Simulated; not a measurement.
Input

```yaml
crystal:
  lattice:
    - [3.6535431712, 0.0, 0.0]
    - [-1.8267715856, 3.1640612001, 0.0]
    - [0.0, 0.0, 5.6988610241]
  atoms:
    - { symbol: "Y", position: [0.3333333333, 0.6666666667, 0.25] }
    - { symbol: "Y", position: [0.6666666667, 0.3333333333, 0.75] }
hamiltonian:
  xc: pbe
  pseudopotentials:
    kind: paw_fr
    paw:
      "Y": "pseudopotentials/Y.paw"
basis:
  ecutwfc: 420
  fft_grid_basis: typed
kpoints:
  mp_grid: { grid: [10, 10, 6], shift: [0, 0, 0] }
magnetization:
  noncollinear: true
  spin_orbit: true
scf:
  occupations: { method: fermi_dirac, width: 0.1 }
```

Output

```
Engine: dft, x86_64-unknown-linux-gnu
Pseudopotentials: kind: paw_fr
Pseudopotential: Y, paw_fr, valence charge 11, recommended cutoff 420 eV (normal) 
Functional definition: PBE
  parameter kappa = 0.804
  parameter beta = 0.06672455060314922
  exchange = pbe_x(kappa = kappa, mu = beta*pi^2/3)
  correlation = pbe_c(beta = beta)
non-collinear run that drives no moment, with spin-orbit: no starting moment large enough to seed its density (crystal.atoms[].spin), no starting occupations that ask for one, no magnetisation constraint and no magnetic field, so the semilocal B_xc is pinned to zero
Crystal: 2 atoms, lattice volume = 65.879 Å³
Basis set: ecut = 420 eV, 1255 PW (Γ)
Bands: 30, of which v1, the nominal top of the filled ones, is band 22 counted from 1 (21 counted from 0)
Symmetry: 24 space group operations + 24 with time reversal
Magnetic group: BNS 194.264 (UNI 1494), of the structure as read, at distance tolerance 4.0e-5 Å
k-points: 56 of 600
Projection manifold: j_resolved (fully-relativistic pseudo-atomic orbitals)
Non-local potential: Y, projectors of the file, l = 0: 3, l = 1: 4, l = 2: 4, l = 3: 2
PAW form: soft (Blöchl's): semilocal exchange-correlation on the pseudo side does not see the compensation charge
PAW one-centre angular grid: Y, 590 points (default); XC on 64 Gauss nodes
Initial density: superposition of atomic densities (chi_scale 0.1, normalization cell)
Initial wavefunctions: pseudopotential atomic-orbital guess
Functional: x = pbe(κ = 0.804, μ = 0.2195149727645171), c = pbe(β = 0.06672455060314922)
SCF iter   1: F=—  HF=-7698.894565 eV  |F-HF|=—  |Δ(HF+E_count)|=         —  Δρ=1.34e-2  dr2=1.82e-1  dr2_m=0.00e0 (ungated)  ethr=3.10e-3  |M|=0.00e0 ∫|m|=0.00e0 μB  |m|>n=0.0e0 m-floor=0.0e0 τ_xc=0.0e0  β_m=0.30  ⟨swp⟩=5.2  Hψ=4409  notcnv=0
spin=Noncollinear: Kerker preconditioning applied to the charge; magnetization (m_x, m_y, m_z) channels mix plain (no charge-response kernel on spin).
SCF iter   2: F=—  HF=-7698.876236 eV  |F-HF|=—  |Δ(HF+E_count)|=   1.83e-2  Δρ=1.05e-2  dr2=1.15e-1  dr2_m=0.00e0 (ungated)  ethr=8.28e-4  |M|=0.00e0 ∫|m|=0.00e0 μB  |m|>n=0.0e0 m-floor=0.0e0 τ_xc=0.0e0  β_m=0.60  ⟨swp⟩=1.0  Hψ=1064  notcnv=0
SCF iter   3: F=—  HF=-7698.848526 eV  |F-HF|=—  |Δ(HF+E_count)|=   2.77e-2  Δρ=1.86e-3  dr2=2.48e-3  dr2_m=0.00e0 (ungated)  ethr=5.21e-4  |M|=0.00e0 ∫|m|=0.00e0 μB  |m|>n=0.0e0 m-floor=0.0e0 τ_xc=0.0e0  β_m=0.78  ⟨swp⟩=3.0  Hψ=1676  notcnv=0
SCF iter   4: F=—  HF=-7698.848502 eV  |F-HF|=—  |Δ(HF+E_count)|=   2.41e-5  Δρ=3.40e-4  dr2=6.61e-5  dr2_m=0.00e0 (ungated)  ethr=1.13e-5  |M|=0.00e0 ∫|m|=0.00e0 μB  |m|>n=0.0e0 m-floor=0.0e0 τ_xc=0.0e0  β_m=0.89  ⟨swp⟩=1.7  Hψ=1034  notcnv=0
SCF iter   5: F=—  HF=-7698.848505 eV  |F-HF|=—  |Δ(HF+E_count)|=   2.77e-6  Δρ=5.92e-5  dr2=1.65e-6  dr2_m=0.00e0 (ungated)  ethr=3.01e-7  |M|=0.00e0 ∫|m|=0.00e0 μB  |m|>n=0.0e0 m-floor=0.0e0 τ_xc=0.0e0  β_m=0.95  ⟨swp⟩=2.0  Hψ=1282  notcnv=0
SCF iter   6: F=—  HF=-7698.848506 eV  |F-HF|=—  |Δ(HF+E_count)|=   7.36e-7  Δρ=1.15e-5  dr2=1.10e-7  dr2_m=0.00e0 (ungated)  ethr=4.55e-10  |M|=0.00e0 ∫|m|=0.00e0 μB  |m|>n=0.0e0 m-floor=0.0e0 τ_xc=0.0e0  β_m=0.97  ⟨swp⟩=2.5  Hψ=1751  notcnv=0
SCF iter   7: F=-7698.848506 eV  HF=-7698.848506 eV  |F-HF|=5.21e-10  |Δ(HF+E_count)|=   1.29e-8  Δρ=2.01e-6  dr2=2.51e-9  dr2_m=0.00e0 (ungated)  ethr=4.55e-10  |M|=0.00e0 ∫|m|=0.00e0 μB  |m|>n=0.0e0 m-floor=0.0e0 τ_xc=0.0e0  ⟨swp⟩=2.0  Hψ=1673  notcnv=0
SCF 1 converged in 7 iterations: F = -7698.848506 eV  dr2 = 2.51e-9
SCF converged after 7 iterations
Magnetization: |M| = 0.0000 μB,  M = (+0.0000, +0.0000, +0.0000) μB
Absolute magnetization: 0.0000 μB (∫|m|)
  site 0: m = (+0.0000, +0.0000, +0.0000) μB, |m| = 0.0000 μB  (R = 1.46 Å)
  site 1: m = (+0.0000, +0.0000, +0.0000) μB, |m| = 0.0000 μB  (R = 1.46 Å)
Free energy (F): -7698.848506 eV
Harris-Foulkes:  -7698.848506 eV  (|F-HF|=5.21e-10)
Internal energy: -7698.728272 eV  (E = F + TS)
E sigma→0 (E₀):  -7698.788389 eV
Entropy (-TS):   -0.120234 eV (-60.117 meV/atom)
Fermi energy:    9.298068 eV
--- Per-component energies (eV) ---
  E_band       = -244.660621
  E_kinetic    = 608.847540
  E_local      = -1230.765630  (includes V_loc(G=0)·N_el)
  E_nonlocal   = 99.864421
  E_hartree    = 390.353243
  E_xc         = -345.716578
  E_vxc        = -396.857684  (∫ρ·V_xc dr)
  E_paw        = -5651.947505  (= ΣΔE_a)
  E_vpaw       = -106.455993  (= ΣTr[D̂ρ^β])
  E_aug_tail   = 0.000007  (compensation charges beyond the density's cutoff)
  E_ewald      = -1569.363770
  E_smearing   = -0.120234  (= −TS)
  E_closure    = 0.000000  (closes the sum)
  Σ components = -7698.848506   (vs F -7698.848506, Δ=0.00e0)
```

Timing: the run behind this (2 atoms in its input) took 17 s of wall time on one thread (processor not recorded). The program was a development build.
